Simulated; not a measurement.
The guess for ScFeC6N6 was made by a generator: cyanide-bridged rock-salt net of two metals, 0 guest cations a cell (Fm-3m, No. 225). The dimensions are guesses.

```
CELL_PARAMETERS angstrom
0.00000 5.22800 5.22800
5.22800 0.00000 5.22800
5.22800 5.22800 0.00000
ATOMIC_POSITIONS crystal
Sc 0.50000 0.50000 0.50000
Fe 0.00000 0.00000 0.00000
C 0.81465 0.18535 0.18535
C 0.18535 0.81465 0.18535
C 0.18535 0.18535 0.81465
C 0.18535 0.81465 0.81465
C 0.81465 0.18535 0.81465
C 0.81465 0.81465 0.18535
N 0.70275 0.29725 0.29725
N 0.29725 0.70275 0.29725
N 0.29725 0.29725 0.70275
N 0.29725 0.70275 0.70275
N 0.70275 0.29725 0.70275
N 0.70275 0.70275 0.29725
```

Level of theory: DFT PBE, scalar-relativistic, plane waves, PAW. Cutoff 420 eV, Gaussian smearing, Γ-centred meshes. Cell and atoms relax first on a coarse mesh and then on a finer one. In between, the cell is made exact in the group found at 0.06 Å. In metals the finer mesh still leaves noise of several meV/atom or more. The steps can't lower the symmetry of their start. Collinear spin, starting moments Fe 4.0 μB.

A guess keeps its type if space group and coordination stay and the shape of the cell changes little (axis ratios within about 15 %, angles within 6°); the volume may change.

Q: Does it keep its structure type, or change into something else?

A: It keeps its type. The symmetry stays Fm-3m (No. 225). The volume per atom grows by 1.8 %, from 20.4 to 20.8 Å³. The shortest distance stays 1.17 Å (C–N). Counting neighbours within 15 % of an atom's shortest distance, the start has C 1, Fe 6, N 1, Sc 6 and the end C 1, Fe 6, N 1, Sc 6.

Energies over the elements count from the elements' standard structures at the same level (N₂ as a molecule), with no fitted energy shifts.

Q: At what energy does it end?

A: −0.01 eV/atom. The formation energy is too near zero to say whether this cell lies below the elements.

The last run used collinear spin, a 6×6×6 mesh for its 14-atom cell and Gaussian smearing of 0.10 eV. The k mesh leaves some 4 meV/atom of noise in the energy of each metallic cell. The reference form of C is held partly by dispersion forces, which this level lacks. The magnetic state reached may not be the lowest. A structure relaxed within its symmetry needn't be a true minimum.

Wall times with 14 atoms in the input, where recorded: PBE single point, 24 s; PBE cell relaxation (2 runs), 80 s to 1.8 min each. They ran on one thread of AMD EPYC 7R43 (Zen 3). Launch command: `dft run input.yaml --threads 1 --pin off --max-ram 2560MiB --backend cpu --events-out ev --progress --plain --runs-dir out`. The times give a sense of scale, and aren't a controlled comparison. The hosts were shared, so the times are rough. The program was a development build.
